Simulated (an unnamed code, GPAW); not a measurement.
# butane-1,4-dithiol between two Ag chains: relaxation, then transmission at several levels, part 2 of 4

Aim: the conductance of butane-1,4-dithiol between two Ag chains after relaxation, and whether geometry, basis or functional moves it most.

GPAW 26.7.0 and the unnamed code; unnamed-code plane waves; relaxation of the junction with the lead ends held; PAW set soft_1 (the session's first sound run).

So far. Step 2 (Relaxing the atoms): The relaxation lowered the energy of the cell by 1.26 eV.

## Step 3: Plane waves, PBE

A plane-wave run comes first: its basis does not favour the atoms, so it serves as the reference for the orbital bases.

This step: unnamed-code plane waves; Landauer transmission by layers, zero bias; PAW set soft_1 (unnamed code).

input.yaml

```yaml
crystal:
  lattice:
    - [11.0159106906, 0.0, 0.0]
    - [0.0, 9.3853258477, 0.0]
    - [0.0, 0.0, 43.6586957939]
  atoms:
    - { symbol: Ag, position: [0.5, 0.5, 0.0304635761] }
    - { symbol: Ag, position: [0.5, 0.5, 0.0913907282] }
    - { symbol: Ag, position: [0.5, 0.5, 0.1523178803] }
    - { symbol: Ag, position: [0.5, 0.5, 0.2132450324] }
    - { symbol: Ag, position: [0.5, 0.5, 0.2741721845] }
    - { symbol: Ag, position: [0.3697495134, 0.4876553955, 0.3251071096] }
    - { symbol: Ag, position: [0.5059868955, 0.4739958108, 0.3759221479] }
    - { symbol: S, position: [0.5377014915, 0.3831927678, 0.425515192] }
    - { symbol: H, position: [0.5475370014, 0.6106339168, 0.4520973516] }
    - { symbol: C, position: [0.4945742344, 0.5124454909, 0.4551860373] }
    - { symbol: H, position: [0.6134821463, 0.4183068334, 0.4889981744] }
    - { symbol: H, position: [0.3981485363, 0.5396019814, 0.4523286815] }
    - { symbol: C, position: [0.51710448, 0.4483039156, 0.4870312024] }
    - { symbol: H, position: [0.4646700545, 0.3488814379, 0.4892108141] }
    - { symbol: H, position: [0.5355270554, 0.6505327816, 0.5109595096] }
    - { symbol: C, position: [0.4830917589, 0.5511090782, 0.5131441597] }
    - { symbol: H, position: [0.6020357692, 0.4598038118, 0.5478507551] }
    - { symbol: H, position: [0.3867129097, 0.5811074603, 0.5111767236] }
    - { symbol: C, position: [0.5056205196, 0.487024422, 0.544994219] }
    - { symbol: H, position: [0.4526153653, 0.3888877183, 0.5481018538] }
    - { symbol: S, position: [0.4626073174, 0.6164101334, 0.5746463778] }
    - { symbol: Ag, position: [0.4944111602, 0.5258164279, 0.6242575918] }
    - { symbol: Ag, position: [0.6309408078, 0.5106323673, 0.6749919541] }
    - { symbol: Ag, position: [0.5, 0.5, 0.7258278155] }
    - { symbol: Ag, position: [0.5, 0.5, 0.7867549676] }
    - { symbol: Ag, position: [0.5, 0.5, 0.8476821197] }
    - { symbol: Ag, position: [0.5, 0.5, 0.9086092718] }
    - { symbol: Ag, position: [0.5, 0.5, 0.9695364239] }
kpoints:
  mp_grid: { grid: [1, 1, 2] }
hamiltonian:
  xc: pbe
  pseudopotentials: { kind: paw, paw: { folder: soft_1 } }
scf:
  occupations: { method: fermi_dirac, width: 0.1 }
output:
  transmission:
    leads: [[0, 1]]
    e_range: [-2, 2]
    de: 0.025
    kmesh: [1, 1]
    reduced_basis: true
  write_potential: true
  write_density: true
  volumetric_format: npy
  elf: true
```

The run is started by

```sh
$ dft run input.yaml --threads 4 --pin off --max-ram 8192MiB --backend cpu --events-out ev --progress --plain --runs-dir out
```

Numbers of over 12 decimals in the logs are rounded to 6 here.

Log:

```text
[...]
Crystal: 28 atoms, lattice volume = 4513.781 Å³
Basis set: ecut = 420 eV, 88287 PW (Γ)
Bands: 182, of which v1, the nominal top of the filled ones, is band 151 counted from 1 (150 counted from 0)
Symmetry: 1 space group operations
[...]
k-points: 2
[...]
SCF iter   1: F=—  HF=-109195.228380 eV  |F-HF|=—  |Δ(HF+E_count)|=         —  Δρ=2.03e-2  dr2=2.98e1  ethr=3.10e-3  ⟨swp⟩=10.0  Hψ=1889  notcnv=0  defer=7
[...]
SCF iter  15: F=-109186.274330 eV  HF=-109186.274330 eV  |F-HF|=2.15e-8  |Δ(HF+E_count)|=   7.91e-8  Δρ=1.06e-6  dr2=7.34e-8  ethr=3.31e-11  ⟨swp⟩=18.5  Hψ=2265  notcnv=0
SCF 1 converged in 15 iterations: F = -109186.274330 eV  dr2 = 7.34e-8
[...]
transmission: 6 of 55 steps passed
transmission: 11 of 55 steps passed
[...]
transmission: 55 of 55 steps passed
WARN: The input density's exchange-correlation potential varies sharply where the density is thin. Do not read a vacuum level from v_tot or v_xc, or from such a field of the output density. On a cell that repeats whose density bears no net charge and no dipole along the vacuum's axis use v_es (v_loc + v_h of the components); under efield.dipole_correction with no amplitude use v_es + v_field, which holds any external [...]
SCF converged after 15 iterations
the last check of whether an eigenvalue changes by more than its tolerance under the output density was not made (no_room)
Free energy (F): -109186.274330 eV
[...]
Internal energy: -109185.970362 eV  (E = F + TS)
E sigma→0 (E₀):  -109186.122346 eV
Entropy (-TS):   -0.303968 eV (-10.856 meV/atom)
Fermi energy:    -3.668455 eV
[...]
--- Band table (eV) ---
  k-point 0: bands = [... 147 lower, -4.2217, -3.9955, -3.9055, -3.8473, -3.5601, -3.1323, -2.5460, -1.8929, ... 27 higher]
  k-point 1: bands = [... 147 lower, -4.2540, -3.9821, -3.8981, -3.8446, -3.5797, -3.1158, -2.5603, -1.8760, ... 27 higher]
--- Transmission ---
  basis      : 915 plane waves across, 55 finite elements along
  points     : 1, standing for a mesh of 1 x 1
  filling    : by the input's occupations and mesh, since the crystals that have channels conduct as metals do. If one of these is a semiconductor, that mesh has misplaced its level
  energies   : 161 from -2.000000 to 2.000000 eV about the Fermi level, 0.025000 eV apart; the leads are filled to 0.000000 eV, and channels, transmission and decay are at 0.000000 eV
  crystal 0  : Ag1, at the sites [0, 1], period 2.6600 Å, over 26.60 Å; its Hamiltonian steps by up to 8.9 meV
    offset         : up to 0.0000 Å between an atom of the period and one for which it stands
    filled         : 22.7 meV over the level at which it is neutral
    channels       : 1.000000e0 a spin
    conductance    : 7.4942e13 S/m² at 300 K; may be off by some 0.0 % by where its bands' edges are placed, 0.0 % from the distance to neutral
  junction   : crystal 0 to crystal 0, 0.70 to 41.70 Å
    transmission   : 8.203948e-3 a spin
    conductance    : 6.0604e11 S/m² at 300 K (6.0512e11 on every other energy)
    error estimate : 0.2 % from the energy spacing and 0.0 % from band edges of the leads and from resonances (wavevectors taken as independent; lower de), 3.3 % from the steps of its leads' Hamiltonians or their offsets (lay more layers), 2.7 % from the distance to neutral
    resistance     : 1.6367e0 Ω µm² beyond half of each lead's own
```

Elapsed: 74 min, on 4 threads of Arm Neoverse V1, shared host; peak memory 6.6 GiB; 4.2 h of CPU time.

Numbers from this step:

```
free energy                                             : -109186.2743 eV
lead level                                              : 0 eV from the Fermi level
transmission at the Fermi level (one spin)              : 0.008204
open channels of the lead at the Fermi level (one spin) : 1
step of the potential along the lead                    : 8.9 meV
offset of the lead                                      : 0 Å
filling of the lead less its bulk value, in size        : 22.7 meV
conductance                                             : 0.008087 G₀
```

One spin. Transmission, zone mean against energy, zero at the Fermi level:

```tsv
energy (eV)	transmission, zone mean
-2.000	4.3e-5
-1.900	1.2e-7
-1.800	1.8e-8
-1.700	0
-1.600	0
-1.500	0
-1.400	0
-1.300	0
-1.200	0
-1.100	4.0e-4
-1.000	0.0508
-0.900	0.471
-0.875	0.513
-0.800	0.354
-0.700	0.126
-0.600	0.0535
-0.500	0.0300
-0.400	0.0195
-0.300	0.00687
-0.225	0.106
-0.200	0.00518
-0.100	0.00848
0.000	0.00820
0.100	0.00667
0.200	0.00525
0.300	0.00414
0.400	0.00332
0.500	0.00273
0.600	0.00229
0.700	0.00197
0.800	0.00173
0.900	0.00155
1.000	0.00141
1.100	0.00131
1.200	0.00123
1.300	0.00118
1.400	0.00116
1.500	0.00117
1.600	0.00122
1.700	0.00131
1.800	0.00149
1.900	0.00182
2.000	0.00245
```

One spin. Table of open channels, zone mean by energy, zero at the Fermi level:

```tsv
energy (eV)	open channels, zone mean
-2.000	3
-1.900	1
-1.800	1
-1.700	0
-1.600	0
-1.500	0
-1.400	0
-1.300	0
-1.200	0
-1.100	1
-1.000	1
-0.900	1
-0.800	1
-0.700	1
-0.600	1
-0.500	1
-0.400	1
-0.300	1
-0.200	1
-0.100	1
0.000	1
0.100	1
0.200	1
0.300	1
0.400	1
0.500	1
0.600	1
0.700	1
0.800	1
0.900	1
1.000	1
1.100	1
1.200	1
1.300	1
1.400	1
1.500	1
1.600	1
1.700	1
1.800	1
1.900	1
2.000	1
```

Crystal 0, spin -, k parallel (0, 0); distinct values, listed up to 1.5 1/Å. Table of Im kz of the slowest decaying states by energy, zero at the Fermi level:

```tsv
energy (eV)	decay 1 (Å⁻¹)	decay 2 (Å⁻¹)	decay 3 (Å⁻¹)	decay 4 (Å⁻¹)
-2.000	0.581	0.778	0.778	1.32
-1.800	0.197	0.197	0.510	0.872
-1.600	0.201	0.283	0.283	0.427
-1.400	0.298	0.325	0.341	0.341
-1.200	0.176	0.372	0.384	0.384
-1.000	0.417	0.417	0.433	1.10
-0.800	0.443	0.443	0.486	1.13
-0.600	0.464	0.464	0.533	1.17
-0.400	0.479	0.480	0.575	1.16
-0.200	0.491	0.491	0.613	1.14
0.000	0.499	0.500	0.648	1.12
0.200	0.504	0.505	0.679	1.09
0.400	0.506	0.506	0.707	1.07
0.600	0.504	0.505	0.732	1.04
0.800	0.499	0.501	0.756	1.02
1.000	0.491	0.493	0.777	0.988
1.200	0.480	0.483	0.796	0.961
1.400	0.466	0.469	0.814	0.932
1.600	0.448	0.451	0.831	0.903
1.800	0.425	0.430	0.846	0.872
2.000	0.398	0.404	0.841	0.859
```

Crystal 0, spin -, k parallel (0, 0). Re kz of states that move upwards against energy, zero at the Fermi level:

```tsv
energy (eV)	channel 1 (Å⁻¹)	channel 2 (Å⁻¹)	channel 3 (Å⁻¹)
-2.000	-0.0962	-0.0961	0.944
-1.900	1.00	-	-
-1.800	1.09	-	-
-1.700	-	-	-
-1.600	-	-	-
-1.500	-	-	-
-1.400	-	-	-
-1.300	-	-	-
-1.200	-	-	-
-1.100	0.0733	-	-
-1.000	0.203	-	-
-0.900	0.276	-	-
-0.800	0.332	-	-
-0.700	0.379	-	-
-0.600	0.419	-	-
-0.500	0.456	-	-
-0.400	0.489	-	-
-0.300	0.518	-	-
-0.200	0.546	-	-
-0.100	0.572	-	-
0.000	0.596	-	-
0.100	0.619	-	-
0.200	0.640	-	-
0.300	0.660	-	-
0.400	0.680	-	-
0.500	0.698	-	-
0.600	0.716	-	-
0.700	0.733	-	-
0.800	0.750	-	-
0.900	0.766	-	-
1.000	0.781	-	-
1.100	0.796	-	-
1.200	0.811	-	-
1.300	0.825	-	-
1.400	0.839	-	-
1.500	0.853	-	-
1.600	0.866	-	-
1.700	0.879	-	-
1.800	0.892	-	-
1.900	0.905	-	-
2.000	0.917	-	-
```

The electrostatic potential energy of an electron (with the applied field's), less the Fermi level, planar mean oscillates, so the rows of the table below give means over windows of 1 Å about each position, cut where the curve ends. Its first 14 maxima inside the range that stand out by 2 % of the span (Å: eV): 2.6: 4.86, 5.4: 4.84, 8.0: 4.84, 10.6: 4.77, 13.1: 4.54, 15.3: 4.56, 17.6: 4.93, 19.2: 4.44, 20.5: 4.73, 21.8: 4.33, 23.1: 4.74, 24.4: 4.44, 26.0: 4.93, 28.4: 4.56. Its first 14 minima: 1.3: 4.03, 4.1: 4.02, 6.7: 4.00, 9.5: 3.98, 12.1: 3.88, 14.1: 3.89, 16.2: 3.99, 18.6: 4.19, 19.8: 3.90, 21.4: 3.84, 22.3: 3.85, 23.9: 3.90, 25.0: 4.19, 27.5: 3.99.

The electrostatic potential energy of an electron (with the applied field's), less the Fermi level, planar mean by z; means over each step:

```tsv
z (Å)	electrostatic potential energy of an electron (with the applied field's), less the Fermi level, planar mean (eV)
0	4.76
1	4.16
2	4.40
3	4.65
4	4.06
5	4.64
6	4.36
7	4.15
8	4.74
9	4.11
10	4.35
11	4.52
12	3.92
13	4.37
14	3.96
15	4.30
16	4.13
17	4.40
18	4.59
19	4.29
20	4.22
21	4.26
22	4.07
23	4.47
24	4.16
25	4.26
26	4.76
27	4.15
28	4.30
29	4.09
30	4.12
31	4.21
32	4.01
33	4.67
34	4.11
35	4.35
36	4.63
37	4.04
38	4.62
39	4.39
40	4.16
41	4.77
42	4.16
43	4.40
```

The valence density, planar mean oscillates, so the rows of the table below give means over windows of 2 Å about each position, cut where the curve ends. Its first 14 maxima inside the range that stand out by 2 % of the span (Å: e/Å³): 1.3: 0.187, 3.9: 0.185, 6.7: 0.186, 9.3: 0.187, 11.9: 0.186, 14.3: 0.185, 16.4: 0.187, 19.8: 0.0569, 21.4: 0.0573, 22.3: 0.0573, 23.9: 0.0567, 27.2: 0.186, 29.4: 0.184, 31.7: 0.186. Its first 14 minima: 2.6: 0.00886, 5.4: 0.00886, 8.0: 0.00889, 10.6: 0.00875, 13.1: 0.0155, 15.3: 0.0151, 17.5: 0.0173, 20.5: 0.0288, 21.8: 0.0478, 23.1: 0.0288, 26.2: 0.0172, 28.4: 0.0151, 30.6: 0.0156, 33.0: 0.00875.

The valence density, planar mean by z; means over each step:

```tsv
z (Å)	valence density, planar mean (e/Å³)
0	0.0384
2	0.0745
4	0.0885
6	0.0755
8	0.0385
10	0.0734
12	0.0891
14	0.0896
16	0.0867
18	0.0313
20	0.0424
22	0.0489
24	0.0432
26	0.0414
28	0.0788
30	0.0849
32	0.0868
34	0.0858
36	0.0514
38	0.0524
40	0.0863
42	0.0861
```

Electrostatic potential energy in the ca plane at fractional y = 0.474, with atoms of Ag and H and C within 0.2 Å of it. With pseudopotentials it is smooth inside the atoms' cores, unlike the true potential.

Ten even steps from '0' (-30 eV) to '9' (2 eV), each cell a mean:
```
99999999999999999999999999999999999999999999
99999999999999999999999999999999999999999999
99999999999999999999999999999999999999999999
99999999999999999999999999999999999999999999
99999999999999999999999999999999999999999999
99999999999999999999999999999999999999999999
99999999999999999999999999999999999999999999
99999999999999999999999999999999999999999999
99999999999999999999999999999999889999975799
67899866789999999864579987889998768999830599
02688410148999998400027864565565114888610589
30376113017999997116305865540022001566200179
10487201027876787301116888751035225656400389
24788632367510147742368999986678888888877899
88999988887114106888899999998899999999999999
99999999997103116899999999999999999999999999
99999999998521258999999999999999999999999999
99999999999877789999999999999999999999999999
99999999999999999999999999999999999999999999
99999999999999999999999999999999999999999999
99999999999999999999999999999999999999999999
99999999999999999999999999999999999999999999
99999999999999999999999999999999999999999999
99999999999999999999999999999999999999999999
```
Columns run along c (16.0 Å, from fractional 0.22 to 0.58 of the cell; values clipped at the 3rd and 97th percentile), rows up along a (11.0 Å). Atoms in or near the plane, at fractional coordinates: Ag at (0.33, 0.37), Ag at (0.38, 0.51), H at (0.55, 0.60), C at (0.54, 0.51).

ELF in the ca plane at fractional y = 0.474, with atoms of Ag and H and C within 0.2 Å of it. It is the smooth field of the valence electrons, not physical close to the nuclei.

Values in units of 1e-1, 13 rows by 16 columns, each cell a mean:
```
0.0 0.0 0.0 0.0 0.0 0.0 0.0 0.0 0.0 0.0 0.0 0.0 0.0 0.0 0.0 0.0
0.0 0.0 0.0 0.0 0.0 0.0 0.0 0.0 0.0 0.0 0.0 0.0 0.0 0.0 0.0 0.1
0.1 0.1 0.0 0.0 0.1 0.1 0.5 0.3 0.0 0.4 0.1 0.1 0.3 0.0 0.0 0.2
0.5 0.3 0.1 0.2 0.6 0.7 2.6 1.6 0.1 4.9 1.9 1.7 5.5 0.3 0.2 0.6
1.4 1.0 0.5 0.8 1.7 1.8 6.1 3.5 0.7 8.5 3.8 4.9 9.6 1.5 0.9 1.6
3.7 1.8 1.6 1.4 4.1 2.9 7.2 6.3 4.5 6.8 4.4 5.3 8.5 1.8 1.8 3.2
5.6 2.2 2.4 2.0 5.9 3.8 5.6 7.1 6.5 5.6 7.2 6.2 4.5 3.3 2.6 4.8
3.0 2.5 5.0 2.6 2.9 2.3 2.0 4.4 6.5 2.2 3.4 3.0 4.1 3.1 2.5 3.0
1.7 2.4 5.6 2.6 1.4 1.3 0.3 3.2 5.5 0.2 2.1 0.5 0.3 1.8 1.7 1.3
0.8 1.2 2.2 1.3 0.6 0.3 0.0 0.5 1.2 0.0 0.6 0.1 0.1 0.7 0.5 0.4
0.3 0.6 0.8 0.6 0.3 0.1 0.0 0.0 0.0 0.0 0.0 0.0 0.0 0.1 0.1 0.1
0.1 0.2 0.3 0.2 0.1 0.0 0.0 0.0 0.0 0.0 0.0 0.0 0.0 0.0 0.0 0.0
0.0 0.0 0.0 0.0 0.0 0.0 0.0 0.0 0.0 0.0 0.0 0.0 0.0 0.0 0.0 0.0
```
Columns run along c (16.0 Å, from fractional 0.27 to 0.64 of the cell), rows up along a (11.0 Å). Atoms in or near the plane, at fractional coordinates: Ag at (0.33, 0.37), Ag at (0.38, 0.51), H at (0.55, 0.60), C at (0.54, 0.51).

Valence density in the ca plane at fractional y = 0.474, with atoms of Ag and H and C within 0.2 Å of it. It is the smooth field of the valence electrons, not physical close to the nuclei.

Ten steps, logarithmic in the rise over the least value, from '0' (0 e/Å³) to '9' (18 e/Å³), each cell a mean:
```
00000000000000000000000000000000000000000000
00000000000000000000000000000000000000000000
00000000000000000000000000000000000000000000
00000000000000000000000000000000000000000000
00000000000000000000000000000000000000000000
00000000000000000000000000000000000000000000
00000000000000000000000000000000000000012332
00000000000000000000000000000000000000125775
00000000001110000012100001221000000000137887
00012332112222111233310013541000001211136775
00136875322333333344432234542100124553223443
01148997422334444455443344543111136775211111
22236886321223444444433334442111136775210000
64223553110112332212222222321111113443100000
97311111000001121000011000100000001111000000
96310000000000000000000000000000000000000000
54100000000000000000000000000000000000000000
11000000000000000000000000000000000000000000
00000000000000000000000000000000000000000000
00000000000000000000000000000000000000000000
00000000000000000000000000000000000000000000
00000000000000000000000000000000000000000000
00000000000000000000000000000000000000000000
00000000000000000000000000000000000000000000
```
Columns run along c (16.0 Å, from fractional 0.33 to 0.70 of the cell), rows up along a (11.0 Å). Atoms in or near the plane, at fractional coordinates: Ag at (0.38, 0.51), H at (0.55, 0.60), C at (0.54, 0.51).

T at the Fermi level is 0.00820 of 1 open channels a spin.

(Part 2 of 4 ends here.)

[Logs are printed without paths, hosts, clocks, repeated set-up lines and the standing remarks that a program may print on its own settings, such as how far it seeks lower states.]

[Hosts, paths, dates, database ids (printed as entryN), source tags and the programs' standing remarks are cut or masked in the printed files.]
